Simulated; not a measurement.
A set of 12 reactions (ligand exchange), with CCSD(T)/CBS values in kJ/mol:

| reaction | ΔE |
| --- | --- |
| `C[SiH](O)O` + `C[Si](O)(O)O` → `C[SiH](O)O[Si](C)(O)O` + H₂O | -20.3 |
| `CBO[SiH](O)F` + NH₃ → `N[SiH](O)F` + `CBO` | 40.4 |
| `NCC[CH2][AlH2]` + `C[Si](O)(F)Cl` → `C[Si](F)(Cl)[O][AlH2]` + `CCCN` | -180.7 |
| `N[SiH]1BO1` + H₂S → `S[SiH]1BO1` + NH₃ | 0.9 |
| `CS[SiH](Cl)Cl` + NH₃ → `CS[SiH](N)Cl` + HCl | 36.5 |
| `N[SiH2][SnH3]` + HCl → `Cl[SiH2][SnH3]` + NH₃ | -53.1 |
| `[O]=[W]([OH])([F])=[S]` + CH₃OH → `C[O][W](=[O])([F])=[S]` + H₂O | -20.5 |
| `NB[SiH2][SeH]` + PH₃ → `P[SiH2][SeH]` + `BN` | -36.0 |
| `OB(F)O[SiH3]` + `S[SiH]1CO1` → `[SiH3]S[SiH]1CO1` + `OB(O)F` | 26.2 |
| `[CH3][Ge]([OH])([OH])[F]` + CH₃OH → `C[O][Ge]([CH3])([OH])[OH]` + H–F | 30.2 |
| `B[Te][SiH2]N` + `N[SiH](N)Cl` → `N[SiH2]N[SiH](N)Cl` + `B[TeH]` | -14.8 |
| `[F][Mg][SH]` + CH₃OH → `C[O][Mg][F]` + H₂S | 13.5 |

Program: an electronic-structure code. Geometries: PBE0-D4/def2-TZVP. ΔE: electronic, gas phase. CCSD(T)/CBS is the MP2 limit (def2-TZVPP, def2-QZVPP) plus CCSD(T) − MP2 in def2-TZVPP, frozen cores. This one scheme is used for every species. DFT in def2-TZVPP. B3LYP here is the variant with VWN-RPA as its local correlation; programs differ in this. Elements past krypton have def2 core potentials. For Ge, Mg, Se, Sn, Te, W outer-core shells are correlated without core-valence functions, which leaves a few kJ/mol of doubt a bond. Scalar relativity is left out up to krypton. One conformer a species, not always the lowest.

(1) Give the mean, mean absolute and largest difference (level minus CCSD(T)/CBS, kJ/mol) for: r2SCAN-D4, PBE0-D4, B3LYP-D4, ωB97X-V, B2PLYP, PBE, r2SCAN, PBE0, B3LYP, HF/def2-TZVPP, MP2/def2-TZVPP, CCSD/def2-TZVPP, CCSD(T)/def2-TZVPP, CCSD/CBS(def2). (An estimate is asked.)

The largest T1 diagnostic in the set is 0.023, for `[O]=[W]([OH])([F])=[S]` (customary mark 0.02).

CCSD(T)/CBS is a level of theory with its own doubt, and the functionals carry their triple-zeta basis error, so these figures describe this set and don't rank the functionals.

## Answers

(1) Computed: 
```tsv
level	mean	mean absolute	largest
r2SCAN-D4	1.9	3.9	9.8
PBE0-D4	1.8	5.9	13.9
B3LYP-D4	0.7	1.9	7.3
ωB97X-V	2.0	3.3	9.2
B2PLYP	1.8	3.5	10.1
PBE	4.3	9.8	19.9
r2SCAN	2.5	4.5	11.8
PBE0	3.6	7.4	13.0
B3LYP	3.6	5.0	17.0
HF/def2-TZVPP	3.3	9.9	-25.8
MP2/def2-TZVPP	-0.9	1.6	-3.6
CCSD/def2-TZVPP	0.8	3.8	-8.0
CCSD(T)/def2-TZVPP	0.3	2.2	-6.5
CCSD/CBS(def2)	0.5	1.8	-4.1
```

Wall-clock times of runs on species here (2 to 18 atoms): PBE0-D4/def2-TZVPP single point (40 runs), 0.15 to 9.5 s each on 2 to 4 threads, plus one NVIDIA H100 GPU for 3 of the runs; wB97X-V/def2-TZVPP single point (40 runs), 0.4 to 22 s each on 2 to 4 threads, plus one NVIDIA H100 GPU for 3 of the runs; MP2/def2-QZVPP single point (29 runs), 4.2 to 42 s each on 2 to 4 threads, plus one NVIDIA H100 GPU for 4 of the runs; PBE0-D4/def2-TZVP vibrational analysis (31 runs), 0.8 s to 8.4 min each on 2 to 4 threads. They ran on various AMD EPYC, Arm Neoverse and Intel Xeon processors (where recorded). Some hosts and some GPUs were shared, so the times are rough. The program was a development build.
